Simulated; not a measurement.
GdScSi, settings compared

The command:

```bash
dft run input.yaml --threads 1 --pin off --max-ram 2560MiB --backend cpu --events-out ev --progress --plain --runs-dir out
```

The input file (plane waves):

```yaml
crystal:
  lattice:
    - [0.0, 4.26196178, 0.0]
    - [4.26196178, 0.0, 0.0]
    - [2.13098039, 2.13098039, -7.79272922]
  atoms:
    - { symbol: Sc, position: [0.5, 0.0, 0.0] }
    - { symbol: Sc, position: [0.0, 0.5, 0.0] }
    - { symbol: Si, position: [0.12, 0.12, 0.76] }
    - { symbol: Si, position: [0.88, 0.88, 0.24] }
    - { symbol: Gd, position: [0.3249, 0.3249, 0.3502], spin: 7.2 }
    - { symbol: Gd, position: [0.6751, 0.6751, 0.6498], spin: 7.2 }
kpoints:
  mp_grid: { grid: [5, 5, 5], shift: [0, 0, 0] }
magnetization:
  spin_polarized: true
scf:
  occupations: { method: fermi_dirac }
hamiltonian:
  pseudopotentials: { kind: paw }
  xc: pbe
basis:
  ecutwfc: 420
output:
  forces: true
  stress: true
  eigenvalues: true
```

Origin of the cell: a known structure type with other elements, at an estimated volume, so it need not be a known compound.

The smearing width isn't typed, so it takes its default of 0.1 eV.

Output of this run (shortened):

```
SCF iter   1: F=—  HF=-24211.967744 eV  Δρ=2.28e-2  dr2=9.22e0  dr2_m=2.51e-1  M=14.014 μB ∫|m|=14.142 μB
SCF iter   2: F=—  HF=-24211.744424 eV  Δρ=1.84e-2  dr2=4.88e0  dr2_m=1.61e-1  M=14.188 μB ∫|m|=14.322 μB
SCF iter   3: F=—  HF=-24211.574463 eV  Δρ=8.06e-3  dr2=1.74e-1  dr2_m=1.76e-2  M=14.885 μB ∫|m|=15.051 μB
SCF iter   4: F=—  HF=-24211.665601 eV  Δρ=2.96e-3  dr2=3.47e-2  dr2_m=8.30e-3  M=15.133 μB ∫|m|=15.325 μB
SCF iter   5: F=—  HF=-24211.674410 eV  Δρ=2.14e-3  dr2=7.71e-3  dr2_m=2.38e-3  M=15.287 μB ∫|m|=15.501 μB
SCF iter   6: F=—  HF=-24211.685865 eV  Δρ=5.87e-4  dr2=6.93e-4  dr2_m=2.42e-4  M=15.420 μB ∫|m|=15.664 μB
SCF iter   7: F=—  HF=-24211.686604 eV  Δρ=2.55e-4  dr2=7.50e-4  dr2_m=3.44e-5  M=15.469 μB ∫|m|=15.726 μB
SCF iter   8: F=—  HF=-24211.686654 eV  Δρ=1.14e-4  dr2=3.64e-5  dr2_m=1.13e-5  M=15.480 μB ∫|m|=15.740 μB
SCF iter   9: F=—  HF=-24211.686705 eV  Δρ=4.68e-5  dr2=3.40e-6  dr2_m=1.58e-6  M=15.493 μB ∫|m|=15.754 μB
SCF iter  10: F=—  HF=-24211.686711 eV  Δρ=1.77e-5  dr2=5.09e-7  dr2_m=2.68e-7  M=15.495 μB ∫|m|=15.755 μB
SCF iter  11: F=-24211.686712 eV  HF=-24211.686712 eV  Δρ=6.02e-6  dr2=5.38e-8  dr2_m=2.53e-8  M=15.497 μB ∫|m|=15.757 μB
SCF 1 converged in 11 iterations: F = -24211.686712 eV  dr2 = 5.38e-8
SCF converged after 11 iterations
Magnetization: 15.4968 μB (40.7484 up, 25.2516 down)
Absolute magnetization: 15.7633 μB (∫|ρ↑−ρ↓|, with the PAW one-centre terms)
Spin contamination: 0.1284 ħ² per cell (⟨S²⟩ above its minimum at these occupations)
Per-site moments (μB) at R_I (Å): [(0.101298, 1.169562), (0.101298, 1.169562), (-0.053853, 1.169562), (-0.053853, 1.169562), (7.183725, 1.292622), (7.183725, 1.292622)]
Free energy (F): -24211.686712 eV
Harris-Foulkes:  -24211.686712 eV  (|F-HF|=4.34e-8)
Internal energy: -24211.511195 eV  (E = F + TS)
E sigma→0 (E₀):  -24211.598953 eV
Entropy (-TS):   -0.175517 eV (-29.253 meV/atom)
Fermi energy:    10.864741 eV
--- Per-component energies (eV) ---
  E_band       = -364.734901
  E_kinetic    = 1409.045650
  E_local      = -6206.978234  (includes V_loc(G=0)·N_el)
  E_nonlocal   = 794.569996
  E_hartree    = 2471.260065
  E_xc         = -787.233762
  E_vxc        = -859.862437  (∫ρ·V_xc dr)
  E_paw        = -15834.910269  (= ΣΔE_a)
  E_vpaw       = -444.021387  (= ΣTr[D̂ρ^β])
  E_aug_tail   = 0.000033  (compensation charges beyond the density's cutoff)
  E_ewald      = -6057.264674
  E_smearing   = -0.175517  (= −TS)
  Σ components = -24211.686712   (vs F -24211.686712, Δ=0.00e0)
[… 2 lines left out …]
  atom   2  Sc     0.000000     0.000000     0.000000
  atom   3  Si     0.000000     0.000000     0.545994
  atom   4  Si    -0.000000    -0.000000    -0.545994
  atom   5  Gd    -0.000000    -0.000000    -0.229093
  atom   6  Gd     0.000000     0.000000     0.229093
  max |Σ_I F_I| component: 1.11e-16 eV/Å
--- Stress (GPa, compression-positive) ---
       -0.749371       0.000000       0.000000
        0.000000      -0.749371       0.000000
        0.000000       0.000000       0.625351
  P = ⅓ Tr σ = -0.2911 GPa (-2.911 kbar)
```

The same input was run again with these changes:

1. `basis.ecutrho_ratio` default → 9
2. `hamiltonian.hubbard` default → { sites: [{ species: Gd, l: f, u_eff: 3.0 }], double_counting: amf }; `scf.initial_density.chi_scale` default → 0.3
3. `scf.mixing.algorithm` default → msr1; `scf.mixing.beta` default → 0.05; `scf.mixing.ndim` default → 2; `hamiltonian.hubbard` default → { sites: [{ species: Sc, l: d, u_eff: 5.0 }], double_counting: fll }
4. `crystal.lattice` scaled; `scf.max_iter` default → 80

| run | end | SCF iterations | P (GPa) | max force component (eV/Å) | moment (μB) | ΔE(σ→0) (meV/atom) |
| --- | --- | --- | --- | --- | --- | --- |
| base | converged | 11 | -0.29 | 0.546 | 15.50 | 0 |
| 1 | converged | 11 | -0.29 | 0.546 | 15.50 | 0.00 |
| 2 | converged | 21 | -0.29 | 0.545 | 15.50 | – |
| 3 | converged | 35 | 2.78 | 1.074 | 15.84 | – |
| 4 | converged | 14 | 410.31 | 9.384 | 12.61 | – |

Energies are compared only where functional, datasets, charge and starting cell are the same.

Not properties of the system: run 4 (a lattice far too small).

Caveats of the base run: f shells without a U or exact exchange are poorly placed; no spin-orbit coupling, though heavy elements are present; one start, so the magnetic state may not be the lowest; the k mesh is coarse if the cell is a metal.

Run 4: the program can leave such a cell on a higher state.

Time of the base run: 27 s on 1 thread of Arm Neoverse V1 (shared host), peak memory 0.56 GiB, from the program's own first density.
